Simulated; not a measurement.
# SiP₂C single point

input.yaml

```yaml
crystal:
  lattice:
    - [0.06734035, 5.54972493, -0.04969683]
    - [5.53348859, 0.06734035, -0.00807345]
    - [2.80753688, 2.8523791, -4.94533228]
  atoms:
    - { symbol: P, position: [0.436894, 0.42036, 0.659666] }
    - { symbol: P, position: [0.642026, 0.083402, 0.243165] }
    - { symbol: P, position: [0.870264, 0.907794, 0.737044] }
    - { symbol: P, position: [0.178981, 0.598555, 0.25689] }
    - { symbol: C, position: [0.535416, 0.526689, 0.963646] }
    - { symbol: C, position: [0.264937, 0.749948, 0.488563] }
    - { symbol: Si, position: [0.989388, 0.991836, 0.99098] }
    - { symbol: Si, position: [0.788177, 0.234762, 0.509304] }
kpoints:
  mp_grid: { grid: [4, 4, 4], shift: [0.0, 0.5, 0.0] }
magnetization:
  spin_polarized: false
scf:
  occupations: { method: fermi_dirac, width: 0.1342 }
  lower_state_search: "off"
  max_iter: 200
hamiltonian:
  pseudopotentials: { kind: paw }
  xc: { exchange: { b88: 0.34, slater: 0.66 }, correlation: lyp }
basis:
  ecutwfc: 420
  fft_grid_basis: typed
output:
  forces: true
  stress: true
  eigenvalues: true
  bader: true
  populations: true
  elf: true
  write_potential: true
  volumetric_format: npy
  dos:
    e_range: [-12, 8]
    de: 0.05
    projected: { site_lists: { C: [C], P: [P], Si: [Si] } }
checkpoint:
  read: saved_state
```

The run starts from an earlier solution of this cell. 

Output (shortened):

```
Pseudopotentials: kind: paw
Pseudopotential: P, paw, valence charge 5, recommended cutoff 420 eV (normal), P.paw
Pseudopotential: C, paw, valence charge 4, recommended cutoff 420 eV (normal), C.paw
Pseudopotential: Si, paw, valence charge 4, recommended cutoff 420 eV (normal), Si.paw
Functional definition: unnamed
  exchange = 0.66*slater_x + 0.34*b88_x
  correlation = lyp_c
Crystal: 8 atoms, lattice volume = 150.946 Å³
Basis set: ecut = 420 eV, 2955 PW (Γ), exchange–correlation on 80×80×90 points (8 copies of the dense FFT grid, shifted against one another)
Bands: 26, of which v1, the nominal top of the filled ones, is band 18 counted from 1 (17 counted from 0)
Symmetry: 1 space group operations
Space group: P1 (ITA 1), of the structure as read, at distance tolerance 5.3e-5 Å
k-points: 32 of 64 (time reversal used)
Initial density: read from a saved state, or passed on in memory by an earlier SCF of this step, an earlier step, the calling program or the single point that the run made first
Functional: x = 0.66 slater + 0.34 b88, c = lyp
Free energy (F): -4607.2476 eV
Harris-Foulkes:  -4607.2476 eV  (|F-HF|=5.91e-11)
Internal energy: -4607.0569 eV  (E = F + TS)
E sigma→0 (E₀):  -4607.1522 eV
Entropy (-TS):   -0.1906 eV (-23.831 meV/atom)
Fermi energy:    6.2782 eV
--- Per-component energies (eV) ---
  E_band       = 1.5958
  E_kinetic    = 506.2492
  E_local      = -579.5318  (includes V_loc(G=0)·N_el)
  E_nonlocal   = 250.6983
  E_hartree    = 148.1627
  E_xc         = -420.0250
  E_vxc        = -423.8267  (∫ρ·V_xc dr)
  E_paw        = -3340.0444  (= ΣΔE_a)
  E_vpaw       = -48.3184  (= ΣTr[D̂ρ^β])
  E_aug_tail   = 0.0000  (compensation charges beyond the density's cutoff)
  E_ewald      = -1173.2731
  E_core_change = 0.7072  (= ΣΔE_core)
  E_smearing   = -0.1906  (= −TS)
--- Forces (eV/Å), atoms counted from 1 ---
  atom   1  P      1.9014    -1.8082    -1.6089
  atom   2  P      1.6046    -2.0556    -1.7963
  atom   3  P     -4.7366     2.1817    -3.3487
  atom   4  P      0.6106     0.5880     1.1542
  atom   5  C      0.5262    -0.1153    -0.3401
  atom   6  C     -1.2060     1.1284     1.0386
  atom   7  Si    -0.8104     2.4764     1.0446
  atom   8  Si     2.1101    -2.3955     3.8567
--- Stress (GPa, compression-positive) ---
       -8.9378      -8.4055       0.2148
       -8.4055     -10.9455      -2.2238
        0.2148      -2.2238      -7.3378
  P = ⅓ Tr σ = -9.0737 GPa (-90.737 kbar)
--- Bader charges: 8 sites ---
  site symbol  charge [e]  shift [e]
     0      P     -0.3509     0.0062
     1      P     -0.5334     0.0082
     2      P     -0.9529     0.0158
     3      P     -0.1557     0.0025
     4      C     -0.4248     0.0003
     5      C     -0.4979     0.0010
     6     Si      1.2990     0.0153
     7     Si      1.6166     0.0188
```

Origin: a known structure type with other elements, at an estimated volume, so it need not be a known compound. Caveats: the k mesh is coarse if the cell is a metal; atoms or cell far from equilibrium; forces of this functional can be a tenth off on these datasets.

Run time: the run behind this (8 atoms in its input) took 2.2 min of wall time on one thread (processor not recorded). The program was a development build.
